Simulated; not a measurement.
CaS (CsCl type) was relaxed with 5 functionals in a PAW code, cell and atoms free, the symmetry of the start kept (meshes: PBE 6×6×6, r2SCAN 6×6×6, PBEsol 6×6×6, LDA 6×6×6, HSE06 4×4×4). The structure was generated, not taken from experiment, and needn't be the ground state; spin polarisation is off.

The HSE06 result:
```yaml
crystal:
  lattice:
    - [3.48225, 0.00000, 0.00000]
    - [0.00000, 3.48225, 0.00000]
    - [0.00000, 0.00000, 3.48225]
  atoms:
    - { symbol: Ca, position: [0.00000, 0.00000, 0.00000] }
    - { symbol: S, position: [0.50000, 0.50000, 0.50000] }
```

It is cubic, Pm-3m (No. 221); a = 3.482 Å in the conventional setting, 21.11 Å³ an atom. Ca is surrounded by 8 S at 3.02 Å; S is surrounded by 8 Ca at 3.02 Å.

Q: How does the cell change with LDA?

A: a = 3.396 Å; the volume differs by -7.3 % from HSE06's. Ca is surrounded by 8 S at 2.94 Å; S is surrounded by 8 Ca at 2.94 Å.

Q: What lattice does r2SCAN give?

A: a = 3.477 Å; the volume differs by -0.5 % from HSE06's. Ca has 8 S at 3.01 Å; S has 8 Ca at 3.01 Å.

Q: Held at the r2SCAN cell, what mean stress do LDA and PBE find, and does its sign point to their own minimum?

A: Yes. LDA -4.44 GPa, and its relaxed volume is -6.9 % from r2SCAN's; PBE +0.60 GPa, and its relaxed volume is +1.1 % from r2SCAN's. Compression counts positive, so a positive stress asks for a larger cell.

Wall times with 2 atoms in the input: LDA single point, 0.79 s; PBE band structure, 0.93 s; PBE relaxation, 1.5 s; PBEsol relaxation, 1.8 s; LDA relaxation, 2.1 s; r2SCAN relaxation, 4.8 s; HSE06 relaxation, 19 s. They ran on 2 threads of AMD EPYC 7R43 (Zen 3). This isn't a like-for-like benchmark. The hosts were shared, so the times are rough. The program was a development build.
